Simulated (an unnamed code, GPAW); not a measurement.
# Ballistic transport through ethane-1,2-dithiol between two Pt chains, from relaxation to T(E)

Wanted: T(E) of ethane-1,2-dithiol between two Pt chains at a relaxed geometry in two programs, beside the unrelaxed structure.

Program: GPAW 26.7.0 and the unnamed code. Level of theory: unnamed-code plane waves; relaxation of the junction with the lead ends held; PAW set soft_1, in the first sound run; inputs show where later runs differ. Results are calculated unless marked as measured.

## Step 1: Set-up

The cell holds 24 atoms: 16 Pt, 2 S, 4 H and 2 C. Its edges and angles: a = 9.340 Å, b = 9.000 Å, c = 43.127 Å, α = 90.0°, β = 90.0°, γ = 90.0°. Regions: left lead, 8 atoms (8 Pt); channel, 8 atoms (2 S, 4 H and 2 C); right lead, 8 atoms (8 Pt). Vacuum lies along a and b. The structure is stacked along c, and the current runs across the ab planes.

## Step 2: Relaxation

Transmission follows bond lengths closely, so the atoms between the held lead ends are relaxed first, from a slightly shaken start that lets symmetry break.

input.yaml reads:

```yaml
crystal:
  lattice:
    - [9.3397559118, 0.0, 0.0]
    - [0.0, 9.0, 0.0]
    - [0.0, 0.0, 43.1273871298]
  atoms:
    - { symbol: Pt, position: [0.5, 0.5, 0.0278245468] }
    - { symbol: Pt, position: [0.5, 0.5, 0.0834736403] }
    - { symbol: Pt, position: [0.5, 0.5, 0.1391227338] }
    - { symbol: Pt, position: [0.5, 0.5, 0.1947718273] }
    - { symbol: Pt, position: [0.5, 0.5, 0.2504209209] }
    - { symbol: Pt, position: [0.5, 0.5, 0.3060700144] }
    - { symbol: Pt, position: [0.5043387022, 0.5011436353, 0.3609101161] }
    - { symbol: Pt, position: [0.4993990662, 0.4988684513, 0.4172098267] }
    - { symbol: S, position: [0.378188361, 0.4043612475, 0.4614865723] }
    - { symbol: H, position: [0.6484018472, 0.5140174219, 0.4870342077] }
    - { symbol: H, position: [0.4099286412, 0.6312974404, 0.4909610579] }
    - { symbol: C, position: [0.4242092913, 0.5125899526, 0.4951669328] }
    - { symbol: C, position: [0.5742950841, 0.4856749022, 0.5039292557] }
    - { symbol: H, position: [0.5937447054, 0.3604964972, 0.5110322656] }
    - { symbol: H, position: [0.3488491206, 0.4898748974, 0.5130885605] }
    - { symbol: S, position: [0.6170011398, 0.5868093695, 0.5390170258] }
    - { symbol: Pt, position: [0.5063080009, 0.5019060802, 0.5835443558] }
    - { symbol: Pt, position: [0.4971806049, 0.4982279424, 0.6380492903] }
    - { symbol: Pt, position: [0.5, 0.5, 0.6939299856] }
    - { symbol: Pt, position: [0.5, 0.5, 0.7495790791] }
    - { symbol: Pt, position: [0.5, 0.5, 0.8052281727] }
    - { symbol: Pt, position: [0.5, 0.5, 0.8608772662] }
    - { symbol: Pt, position: [0.5, 0.5, 0.9165263597] }
    - { symbol: Pt, position: [0.5, 0.5, 0.9721754532] }
kpoints:
  mp_grid: { grid: [1, 1, 2] }
hamiltonian:
  xc: pbe
  pseudopotentials: { kind: paw, paw: { folder: soft_1 } }
scf:
  occupations: { method: fermi_dirac, width: 0.1 }
relax:
  f_tol: 0.03
  max_steps: 80
  constraints: [{ sites: [0, 1, 2, 3, 4, 5, 18, 19, 20, 21, 22, 23] }]
```

On the command line:

```sh
$ dft run input.yaml --threads 4 --pin off --max-ram 8192MiB --backend cpu --events-out ev --progress --plain --runs-dir out
```

Numbers of over 12 decimals in the logs are rounded to 6 here.

What it wrote:

```text
Engine: dft, aarch64-unknown-linux-gnu
Pseudopotentials: kind: paw
Pseudopotential: Pt, paw, valence charge 18, recommended cutoff 420 eV (normal), soft_1/Pt.paw
Pseudopotential: S, paw, valence charge 6, recommended cutoff 420 eV (normal), soft_1/S.paw
Pseudopotential: H, paw, valence charge 1, recommended cutoff 420 eV (normal), soft_1/H.paw
Pseudopotential: C, paw, valence charge 4, recommended cutoff 420 eV (normal), soft_1/C.paw
Functional definition: PBE
  parameter kappa = 0.804
  parameter beta = 0.066725
  exchange = pbe_x(kappa = kappa, mu = beta*pi^2/3)
  correlation = pbe_c(beta = beta)
Crystal: 24 atoms, lattice volume = 3625.193 Å³
Basis set: ecut = 420 eV, 70841 PW (Γ), exchange–correlation on 128×128×600 points (8 copies of the dense FFT grid, shifted against one another)
Bands: 188, of which v1, the nominal top of the filled ones, is band 156 counted from 1 (155 counted from 0)
Symmetry: 1 space group operations
Space group: P1 (ITA 1), of the structure as read, at distance tolerance 1.5e-4 Å
k-points: 2
Non-local potential: Pt, projectors of the file, l = 0: 3, l = 1: 2, l = 2: 2, l = 3: 1
Non-local potential: S, projectors of the file, l = 0: 2, l = 1: 2, l = 2: 1
Non-local potential: H, projectors of the file, l = 0: 2, l = 1: 1
Non-local potential: C, projectors of the file, l = 0: 2, l = 1: 2, l = 2: 1
PAW form: soft (Blöchl's): semilocal exchange-correlation on the pseudo side does not see the compensation charge
PAW one-centre angular grid: Pt, 590 points (default); XC on 64 Gauss nodes
PAW one-centre angular grid: S, 110 points (default); XC on 64 Gauss nodes
PAW one-centre angular grid: H, 110 points (default); XC on 64 Gauss nodes
PAW one-centre angular grid: C, 110 points (default); XC on 64 Gauss nodes
Initial density: superposition of atomic densities (neutral atoms: chi_scale 0, normalization atom)
Initial wavefunctions: pseudopotential atomic-orbital guess
Functional: x = pbe(κ = 0.804, μ = 0.219515), c = pbe(β = 0.066725)
SCF iter   1: F=—  HF=-202732.523278 eV  |F-HF|=—  |Δ(HF+E_count)|=         —  Δρ=2.97e-2  dr2=3.97e1  ethr=3.10e-3  ⟨swp⟩=6.5  Hψ=1680  notcnv=0  defer=11
preconditioner: auto → LDOS  [metal: Δε(μ)=0.140 eV  Ē_g=5.072 eV  σ=0.100 eV  W_gap=0.34  n_scr=368 (ndim 8)  ℏωp=8.3 eV  f_vac=0.764  D(μ)=24.92/eV (n_scr^D=90)  β→1.0]
SCF iter   2: F=—  HF=-202728.082018 eV  |F-HF|=—  |Δ(HF+E_count)|=    4.44e0  Δρ=2.28e-2  dr2=5.71e1  ethr=3.10e-3  ⟨swp⟩=5.5  Hψ=1004  notcnv=0  defer=20
SCF iter   3: F=—  HF=-202723.800599 eV  |F-HF|=—  |Δ(HF+E_count)|=    4.28e0  Δρ=5.07e-3  dr2=4.77e0  ethr=3.10e-3  ⟨swp⟩=3.5  Hψ=868  notcnv=0  defer=23
SCF iter   4: F=—  HF=-202723.622690 eV  |F-HF|=—  |Δ(HF+E_count)|=   1.78e-1  Δρ=2.62e-3  dr2=1.05e0  ethr=1.53e-3  ⟨swp⟩=3.0  Hψ=456  notcnv=0  defer=18
SCF iter   5: F=—  HF=-202723.541510 eV  |F-HF|=—  |Δ(HF+E_count)|=   8.12e-2  Δρ=9.28e-4  dr2=8.29e-2  ethr=3.38e-4  ⟨swp⟩=2.0  Hψ=457  notcnv=0  defer=18
SCF iter   6: F=—  HF=-202723.537798 eV  |F-HF|=—  |Δ(HF+E_count)|=   3.71e-3  Δρ=4.61e-4  dr2=3.62e-2  ethr=2.66e-5  ⟨swp⟩=2.0  Hψ=542  notcnv=0  defer=18
SCF iter   7: F=—  HF=-202723.537377 eV  |F-HF|=—  |Δ(HF+E_count)|=   4.20e-4  Δρ=2.26e-4  dr2=7.05e-3  ethr=1.16e-5  ⟨swp⟩=1.0  Hψ=358  notcnv=0  defer=18
SCF iter   8: F=—  HF=-202723.537553 eV  |F-HF|=—  |Δ(HF+E_count)|=   1.75e-4  Δρ=5.32e-5  dr2=2.33e-4  ethr=2.26e-6  ⟨swp⟩=1.0  Hψ=376  notcnv=0  defer=18
SCF iter   9: F=—  HF=-202723.537545 eV  |F-HF|=—  |Δ(HF+E_count)|=   7.30e-6  Δρ=2.88e-5  dr2=7.56e-5  ethr=7.46e-8  ⟨swp⟩=2.0  Hψ=544  notcnv=0  defer=18
SCF iter  10: F=—  HF=-202723.537564 eV  |F-HF|=—  |Δ(HF+E_count)|=   1.90e-5  Δρ=1.53e-5  dr2=2.71e-5  ethr=2.42e-8  ⟨swp⟩=2.0  Hψ=532  notcnv=0  defer=18
SCF iter  11: F=-202723.537562 eV  HF=-202723.537564 eV  |F-HF|=1.31e-6  |Δ(HF+E_count)|=   4.15e-7  Δρ=4.74e-6  dr2=1.75e-6  ethr=7.21e-9  ⟨swp⟩=4.0  Hψ=1065  notcnv=0
SCF 1 converged in 11 iterations: F = -202723.537562 eV  dr2 = 1.75e-6
  greatest PAW one-centre occupation: 1.000 electrons in one spin orbital (limit 2), on the Pt atom at site 17 (counted from 0), in its partial waves of l = 0
relax step   1: F+E_penalty+E_count = -202723.53756246 eV  Δ(F+E_penalty+E_count) = +0.000e0 eV  max|allowed force component| = 3.480e0 eV/Å  Δτ_max = 0.0000 Å  (11 SCF iters, dr2 threshold 2.25e-5 eV, accepted)
Initial density: handed on by an earlier stage of this run
Initial wavefunctions: those handed on with the density
iter 1 solved again at ethr=3.74e-4 eV; its pass at ethr=3.10e-3 eV (dr2=1.17e0 eV) is discarded
SCF iter   1: F=—  HF=-202724.384909 eV  |F-HF|=—  |Δ(HF+E_count)|=         —  Δρ=5.13e-3  dr2=1.16e0  ethr=3.74e-4  ⟨swp⟩=2.0  Hψ=1324  notcnv=0  defer=22
preconditioner: auto → LDOS  [metal: Δε(μ)=0.067 eV  Ē_g=5.295 eV  σ=0.100 eV  W_gap=0.17  n_scr=368 (ndim 8)  ℏωp=8.4 eV  f_vac=0.775  D(μ)=30.99/eV (n_scr^D=120)  β→1.0]
SCF iter   2: F=—  HF=-202724.311908 eV  |F-HF|=—  |Δ(HF+E_count)|=   7.30e-2  Δρ=1.85e-3  dr2=2.27e-1  ethr=3.72e-4  ⟨swp⟩=2.0  Hψ=577  notcnv=0  defer=22
SCF iter   3: F=—  HF=-202724.279177 eV  |F-HF|=—  |Δ(HF+E_count)|=   3.27e-2  Δρ=9.15e-4  dr2=5.32e-2  ethr=7.29e-5  ⟨swp⟩=2.0  Hψ=653  notcnv=0  defer=22
SCF iter   4: F=—  HF=-202724.267666 eV  |F-HF|=—  |Δ(HF+E_count)|=   1.15e-2  Δρ=2.63e-4  dr2=4.85e-3  ethr=1.71e-5  ⟨swp⟩=2.5  Hψ=554  notcnv=0  defer=23
SCF iter   5: F=—  HF=-202724.266906 eV  |F-HF|=—  |Δ(HF+E_count)|=   7.60e-4  Δρ=1.09e-4  dr2=1.21e-3  ethr=1.56e-6  ⟨swp⟩=2.0  Hψ=539  notcnv=0  defer=23
SCF iter   6: F=—  HF=-202724.266899 eV  |F-HF|=—  |Δ(HF+E_count)|=   7.21e-6  Δρ=4.90e-5  dr2=2.28e-4  ethr=3.89e-7  ⟨swp⟩=2.0  Hψ=357  notcnv=0  defer=23
SCF iter   7: F=-202724.266890 eV  HF=-202724.266901 eV  |F-HF|=1.03e-5  |Δ(HF+E_count)|=   1.65e-6  Δρ=1.65e-5  dr2=2.48e-5  ethr=3.21e-8  ⟨swp⟩=3.0  Hψ=1295  notcnv=0
SCF 2 converged in 7 iterations: F = -202724.266890 eV  dr2 = 2.48e-5
  greatest PAW one-centre occupation: 1.000 electrons in one spin orbital (limit 2), on the Pt atom at site 6 (counted from 0), in its partial waves of l = 0
relax step   2: F+E_penalty+E_count = -202724.26689047 eV  Δ(F+E_penalty+E_count) = -7.293e-1 eV  max|allowed force component| = 1.501e0 eV/Å  Δτ_max = 0.1947 Å  (7 SCF iters, dr2 threshold 1.00e-4 eV, accepted)
iter 1 solved again at ethr=2.17e-4 eV; its pass at ethr=3.10e-3 eV (dr2=6.77e-1 eV) is discarded
SCF iter   1: F=—  HF=-202724.710147 eV  |F-HF|=—  |Δ(HF+E_count)|=         —  Δρ=5.23e-3  dr2=6.73e-1  ethr=2.17e-4  ⟨swp⟩=1.0  Hψ=1491  notcnv=0  defer=26
[...]
relax step   5: F+E_penalty+E_count = -202724.94575745 eV  Δ(F+E_penalty+E_count) = -1.876e-1 eV  max|allowed force component| = 4.056e-1 eV/Å  Δτ_max = 0.2000 Å  (9 SCF iters, dr2 threshold 9.39e-6 eV, accepted)
relax step   6: F+E_penalty+E_count = -202725.10293404 eV  Δ(F+E_penalty+E_count) = -1.572e-1 eV  max|allowed force component| = 2.022e-1 eV/Å  Δτ_max = 0.1949 Å  (8 SCF iters, dr2 threshold 2.17e-5 eV, accepted)
relax step   7: F+E_penalty+E_count = -202725.22568380 eV  Δ(F+E_penalty+E_count) = -1.227e-1 eV  max|allowed force component| = 2.202e-1 eV/Å  Δτ_max = 0.1952 Å  (9 SCF iters, dr2 threshold 1.02e-5 eV, accepted)
relax step   8: F+E_penalty+E_count = -202725.30248540 eV  Δ(F+E_penalty+E_count) = -7.680e-2 eV  max|allowed force component| = 1.210e-1 eV/Å  Δτ_max = 0.1996 Å  (7 SCF iters, dr2 threshold 1.21e-5 eV, accepted)
relax step   9: F+E_penalty+E_count = -202725.35883389 eV  Δ(F+E_penalty+E_count) = -5.635e-2 eV  max|allowed force component| = 1.030e-1 eV/Å  Δτ_max = 0.2000 Å  (9 SCF iters, dr2 threshold 4.43e-6 eV, accepted)
relax step  10: F+E_penalty+E_count = -202725.39701128 eV  Δ(F+E_penalty+E_count) = -3.818e-2 eV  max|allowed force component| = 8.426e-2 eV/Å  Δτ_max = 0.2000 Å  (9 SCF iters, dr2 threshold 3.21e-6 eV, accepted)
relax step  11: F+E_penalty+E_count = -202725.40461725 eV  Δ(F+E_penalty+E_count) = -7.606e-3 eV  max|allowed force component| = 3.596e-1 eV/Å  Δτ_max = 0.1950 Å  (8 SCF iters, dr2 threshold 4.75e-6 eV, accepted)
relax step  12: F+E_penalty+E_count = -202725.42058341 eV  Δ(F+E_penalty+E_count) = -1.597e-2 eV  max|allowed force component| = 1.479e-1 eV/Å  Δτ_max = 0.0940 Å  (6 SCF iters, dr2 threshold 8.65e-5 eV, accepted)
relax step  13: F+E_penalty+E_count = -202725.42975275 eV  Δ(F+E_penalty+E_count) = -9.169e-3 eV  max|allowed force component| = 5.559e-2 eV/Å  Δτ_max = 0.0822 Å  (8 SCF iters, dr2 threshold 3.70e-6 eV, accepted)
relax step  14: F+E_penalty+E_count = -202725.43184972 eV  Δ(F+E_penalty+E_count) = -2.097e-3 eV  max|allowed force component| = 2.347e-2 eV/Å  Δτ_max = 0.0683 Å  (9 SCF iters, accepted)
relax step  15: F+E_penalty+E_count = -202725.43321646 eV  Δ(F+E_penalty+E_count) = -1.367e-3 eV  max|allowed force component| = 4.533e-2 eV/Å  Δτ_max = 0.1243 Å  (10 SCF iters, accepted)
SCF iter   1: F=—  HF=-202725.433803 eV  |F-HF|=—  |Δ(HF+E_count)|=         —  Δρ=3.24e-4  dr2=5.21e-3  ethr=5.78e-6  ⟨swp⟩=2.0  Hψ=674  notcnv=0  defer=22
preconditioner: auto → LDOS  [metal: Δε(μ)=0.043 eV  Ē_g=5.331 eV  σ=0.100 eV  W_gap=0.11  n_scr=368 (ndim 8)  ℏωp=8.4 eV  f_vac=0.775  D(μ)=32.73/eV (n_scr^D=120)  β→1.0]
SCF iter   2: F=—  HF=-202725.433445 eV  |F-HF|=—  |Δ(HF+E_count)|=   3.58e-4  Δρ=1.35e-4  dr2=1.08e-3  ethr=1.67e-6  ⟨swp⟩=2.0  Hψ=684  notcnv=0  defer=22
SCF iter   3: F=—  HF=-202725.433330 eV  |F-HF|=—  |Δ(HF+E_count)|=   1.15e-4  Δρ=5.84e-5  dr2=2.43e-4  ethr=3.48e-7  ⟨swp⟩=2.0  Hψ=609  notcnv=0  defer=22
SCF iter   4: F=—  HF=-202725.433339 eV  |F-HF|=—  |Δ(HF+E_count)|=   9.10e-6  Δρ=2.72e-5  dr2=6.56e-5  ethr=7.80e-8  ⟨swp⟩=2.0  Hψ=528  notcnv=0  defer=22
SCF iter   5: F=—  HF=-202725.433620 eV  |F-HF|=—  |Δ(HF+E_count)|=   2.81e-4  Δρ=1.24e-5  dr2=1.08e-5  ethr=2.10e-8  ⟨swp⟩=2.0  Hψ=388  notcnv=0  defer=22
SCF iter   6: F=—  HF=-202725.433621 eV  |F-HF|=—  |Δ(HF+E_count)|=   1.64e-6  Δρ=4.65e-6  dr2=1.60e-6  ethr=3.47e-9  ⟨swp⟩=2.0  Hψ=534  notcnv=0  defer=22
SCF iter   7: F=—  HF=-202725.433622 eV  |F-HF|=—  |Δ(HF+E_count)|=   2.67e-7  Δρ=2.10e-6  dr2=3.02e-7  ethr=5.12e-10  ⟨swp⟩=3.0  Hψ=547  notcnv=0  defer=22
SCF iter   8: F=-202725.433622 eV  HF=-202725.433622 eV  |F-HF|=5.96e-8  |Δ(HF+E_count)|=   2.36e-8  Δρ=9.10e-7  dr2=7.32e-8  ethr=3.21e-11  ⟨swp⟩=4.0  Hψ=1172  notcnv=0
SCF 16 converged in 8 iterations: F = -202725.433622 eV  dr2 = 7.32e-8
relax step  16: F+E_penalty+E_count = -202725.43362172 eV  Δ(F+E_penalty+E_count) = -4.053e-4 eV  max|allowed force component| = 2.481e-2 eV/Å  Δτ_max = 0.0110 Å  (8 SCF iters, accepted)
SCF converged after 8 iterations
Free energy (F): -202725.433622 eV
Harris-Foulkes:  -202725.433622 eV  (|F-HF|=5.96e-8)
Internal energy: -202724.341858 eV  (E = F + TS)
E sigma→0 (E₀):  -202724.887740 eV
Entropy (-TS):   -1.091764 eV (-45.490 meV/atom)
Fermi energy:    -3.818764 eV
--- Per-component energies (eV) ---
  E_band       = -9717.577687
  E_kinetic    = 9969.532094
  E_local      = -101074.225199  (includes V_loc(G=0)·N_el)
  E_nonlocal   = 3400.402838
  E_hartree    = 43871.826416
  E_xc         = -3974.597697
  E_vxc        = -4595.982763  (∫ρ·V_xc dr)
  E_paw        = -153179.891725  (= ΣΔE_a)
  E_vpaw       = -5160.956861  (= ΣTr[D̂ρ^β])
  E_aug_tail   = 0.013495  (compensation charges beyond the density's cutoff)
  E_ewald      = -1737.402080
  E_smearing   = -1.091764  (= −TS)
  E_closure    = 0.000000  (closes the sum)
  Σ components = -202725.433622   (vs F -202725.433622, Δ=0.00e0)
--- Forces (eV/Å), atoms counted from 1 ---
  atom   1  Pt     0.01718471     0.03811141     0.00152768
  atom   2  Pt     0.02941840     0.06532330    -0.02928454
  atom   3  Pt    -0.01443413    -0.01616407     0.01555018
  atom   4  Pt    -0.03362886    -0.06545977     0.06708445
  atom   5  Pt    -0.05594801    -0.18943439     0.00582625
  atom   6  Pt     0.09579567     0.25913913    -0.15923980
  atom   7  Pt     0.00188600     0.00188342    -0.00865819
  atom   8  Pt    -0.00053249     0.00330095    -0.00016234
  atom   9  S      0.00672945    -0.01393716    -0.00669463
  atom  10  H     -0.00655033    -0.00415014     0.00416465
  atom  11  H     -0.00905972    -0.01411553     0.00084669
  atom  12  C     -0.00588227     0.02227374     0.02406993
  atom  13  C      0.00528870    -0.02146807    -0.02480549
  atom  14  H      0.00848959     0.01342388    -0.00034129
  atom  15  H      0.00700099     0.00378354    -0.00414727
  atom  16  S     -0.00559581     0.01461743     0.00646495
  atom  17  Pt    -0.00007404    -0.00424984     0.00094429
  atom  18  Pt    -0.00150758    -0.00062879     0.00787262
  atom  19  Pt    -0.09340725    -0.26074935     0.15970336
  atom  20  Pt     0.05388877     0.18987225    -0.00592835
  atom  21  Pt     0.03267298     0.06605429    -0.06706887
  atom  22  Pt     0.01440141     0.01631502    -0.01544346
  atom  23  Pt    -0.02936577    -0.06543308     0.02927078
  atom  24  Pt    -0.01676874    -0.03830110    -0.00154865
  max |Σ_I F_I| component: 7.09e-6 eV/Å
--- Relaxed structure (16 steps of the walk, 16 accepted, 0 SCFs on fresh bases) ---
  F+E_penalty+E_count = -202725.43362172 eV   max|allowed force component| = 2.481e-2 eV/Å
  atoms:
    - { symbol: Pt, position: [0.5, 0.5, 0.0278245468] }
    - { symbol: Pt, position: [0.5, 0.5, 0.083474] }
    - { symbol: Pt, position: [0.5, 0.5, 0.1391227338] }
    - { symbol: Pt, position: [0.5, 0.5, 0.1947718273] }
    - { symbol: Pt, position: [0.5, 0.5, 0.2504209209] }
    - { symbol: Pt, position: [0.5, 0.5, 0.3060700144] }
    - { symbol: Pt, position: [0.464028, 0.388707, 0.355919] }
    - { symbol: Pt, position: [0.540831, 0.475184, 0.406287] }
    - { symbol: S, position: [0.542019, 0.396540, 0.453809] }
    - { symbol: H, position: [0.639887, 0.465760, 0.517947] }
    - { symbol: H, position: [0.520736, 0.640013, 0.479344] }
    - { symbol: C, position: [0.476397, 0.529390, 0.483977] }
    - { symbol: C, position: [0.522712, 0.470885, 0.516006] }
    - { symbol: H, position: [0.478573, 0.360152, 0.520614] }
    - { symbol: H, position: [0.359220, 0.534759, 0.482058] }
    - { symbol: S, position: [0.456640, 0.603446, 0.546184] }
    - { symbol: Pt, position: [0.458474, 0.524804, 0.593707] }
    - { symbol: Pt, position: [0.534548, 0.611808, 0.644085] }
    - { symbol: Pt, position: [0.5, 0.5, 0.693930] }
    - { symbol: Pt, position: [0.5, 0.5, 0.7495790791] }
    - { symbol: Pt, position: [0.5, 0.5, 0.805228] }
    - { symbol: Pt, position: [0.5, 0.5, 0.8608772662] }
    - { symbol: Pt, position: [0.5, 0.5, 0.916526] }
    - { symbol: Pt, position: [0.5, 0.5, 0.972175] }
```

The job ended after 5.7 min (4 threads of Arm Neoverse V2, shared host; peak memory 5.7 GiB; 22 min of CPU time).

The steps of the relaxation:

```
step  energy less that of the first step (eV)  largest force component (eV/Å)
   1                                   0.0000                          3.4799
   2                                  -0.7293                          1.5008
   3                                  -1.0257                          0.7347
   4                                  -1.2206                          0.2668
   5                                  -1.4082                          0.4056
   6                                  -1.5654                          0.2022
   7                                  -1.6881                          0.2202
   8                                  -1.7649                          0.1210
   9                                  -1.8213                          0.1030
  10                                  -1.8594                          0.0843
  11                                  -1.8671                          0.3596
  12                                  -1.8830                          0.1479
  13                                  -1.8922                          0.0556
  14                                  -1.8943                          0.0235
  15                                  -1.8957                          0.0453
  16                                  -1.8961                          0.0248
```

The atoms that moved most (Å):

```
atom      dx      dy      dz  length
  S9   1.530  -0.070  -0.331   1.567
 S16  -1.498   0.150   0.309   1.537
 H10  -0.080  -0.434   1.333   1.404
 H15   0.097   0.404  -1.338   1.401
 H11   1.035   0.078  -0.501   1.152
 H14  -1.076  -0.003   0.413   1.152
Pt18   0.349   1.022   0.260   1.111
 Pt7  -0.376  -1.012  -0.215   1.101
```

Numbers from this step:

```
free energy         : -202725.4336 eV
smearing term TS    : 1.092 eV
symmetry operations : 1
```

The relaxation lowered the energy of the cell by 1.90 eV.

[end of part 1 of 4]

[Logs are printed without paths, hosts, clocks, repeated set-up lines and the standing remarks that a program may print on its own settings, such as how far it seeks lower states.]

[Hosts, paths, dates, database ids (printed as entryN), source tags and the programs' standing remarks are cut or masked in the printed files.]
